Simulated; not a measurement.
Level of theory: DFT PBE, scalar-relativistic, plane waves, PAW. All cells share a 420 eV cutoff and Γ-centred k meshes spaced at most about 0.3 Å⁻¹ (about 0.25 or finer for metals, 2π included). No spin polarisation.

Each guess is relaxed in cell and atoms at zero pressure, on a coarse mesh first where it starts far from rest and then on a converged one. The steps can't lower the symmetry of the start, but it can rise. Energies are static (0 K, no zero-point motion).

Two unrelaxed guesses for BaBe4:

A.

```
CELL_PARAMETERS angstrom
0.00000 4.04740 4.04740
4.04740 0.00000 4.04740
4.04740 4.04740 0.00000
ATOMIC_POSITIONS crystal
Ba 0.00000 0.00000 0.00000
Ba 0.25000 0.25000 0.25000
Be 0.43129 0.43129 0.43129
Be 0.43129 0.43129 0.70613
Be 0.43129 0.70613 0.43129
Be 0.70613 0.43129 0.43129
Be 0.81871 0.81871 0.54387
Be 0.81871 0.81871 0.81871
Be 0.81871 0.54387 0.81871
Be 0.54387 0.81871 0.81871
```

B.

```
CELL_PARAMETERS angstrom
5.06358 0.00000 0.00000
-2.53179 4.38519 0.00000
0.00000 0.00000 3.59299
ATOMIC_POSITIONS crystal
Ba 0.00000 0.00000 0.50000
Be 0.33333 0.66667 0.27615
Be 0.66667 0.33333 0.27615
Be 0.66667 0.33333 0.72385
Be 0.33333 0.66667 0.72385
```

Task: Do they relax into the same structure? If not, which is lower?

Result: No. B ends lower, by 0.54 eV/atom. A: Fd-3m at 13.3 Å³/atom → Fd-3m at 21.1 Å³/atom; B: P6/mmm at 16.0 Å³/atom → P6/mmm at 17.7 Å³/atom. Counting all near atoms (those within 1.25 times the shortest distance at each site), the end of A has Ba 4, Be 3 and the end of B has Ba 12, Be 2. End of A. Conventional cell: a = 9.450 Å. Around Ba lie 4 Be at 2.82 Å and 4 Ba at 4.09 Å; Be is surrounded by 3 Be at 2.07 Å and 1 Ba at 2.82 Å. End of B. Conventional cell: a = 4.931 Å, c = 4.200 Å. Ba has 12 Be at 3.04 Å and 2 Ba at 4.20 Å; Be has 2 Be at 2.05–2.15 Å, 3 Be at 2.85 Å and 3 Ba at 3.04 Å.

Ends held by symmetry can be saddle points. Neither end is the lowest form computed: that has space group Fmmm (No. 69) and lies 0.61 eV/atom below the better end. Even the lowest of the cells shown lies +0.77 eV/atom against the elements. Some types were kept out of the candidates beforehand, so the set may lack a known form.
